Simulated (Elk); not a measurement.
Os (fcc type) with the speed of light scaled

```xyz
1
Lattice="0.0000 1.9256 1.9256 1.9256 0.0000 1.9256 1.9256 1.9256 0.0000" Properties=species:S:1:pos:R:3 pbc="T T T"
Os    0.0000    0.0000    0.0000
```

The cell is a prototype at a set volume, not relaxed; it needn't be the stable phase.

Computed with Elk 11.2.3 (with local patches); functional PBE, scalar-relativistic. Settings: a Γ-centred 19×19×19 k mesh, Fermi–Dirac smearing of 0.082 eV, R·Kmax = 7.5, lmax = 8, sphere radii Os 2.38 bohr, no spin polarisation. Methods: all-electron APW+lo with Dirac cores.

Spin–orbit coupling is left out of the bands (the Dirac cores keep it), which matters for the heavy atoms. Elk's basis wasn't converged run by run.

The speed of light is multiplied by the factor in the first column at a fixed cell: 100 is the non-relativistic limit, and factors under 1 make relativity stronger than in nature. Core levels are depths below the Fermi level (valence top where gapped). The bcc partner has the same volume and radius and a 18×18×18 mesh; energies are extrapolated to zero smearing.

```
c/c0  Os 4s (eV)  Os 4p splitting (eV)  E(fcc) − E(bcc) (meV/atom)  sphere electrons − Z, Os
   1       625.7                 78.45                      -764.8                    -2.088
 1.3       577.6                 41.76                      -701.5                         ?
   3       530.6                  7.00                      -635.7                         ?
 100       520.9                  0.01                      -621.1                    -1.968
```

Task: Give the missing entry: row "1.3", column "sphere electrons − Z, Os".

Result: -2.044.

Task: Fill in "sphere electrons − Z, Os" for the row "3".

Result: -1.983.

Task: One more run gave Os 4s (eV) = 596.0, Os 4p splitting (eV) = 55.62, E(fcc) − E(bcc) (meV/atom) = -726.3, sphere electrons − Z, Os = -2.063. By which factor was the speed of light scaled?

Result: 1.15. The s level of the table deepens steadily as c falls, which places it among the rows.

Task: How does the Os 4p splitting scale with c?

Result: From c/c0 = 1 to 3 it falls from 78.45 to 7.00 eV, a power of c^-2.20. First-order theory gives c^−2; the excess comes from higher orders in (Z/c)², which pull the p1/2 state in.

Time and hardware: 10 timed runs behind this needed 38 to 55 s of wall time each (median 49 s), on one thread of Arm Neoverse V1. Launch command: `OMP_NUM_THREADS=1 elk`. The hosts were shared with other jobs, which can slow a run.
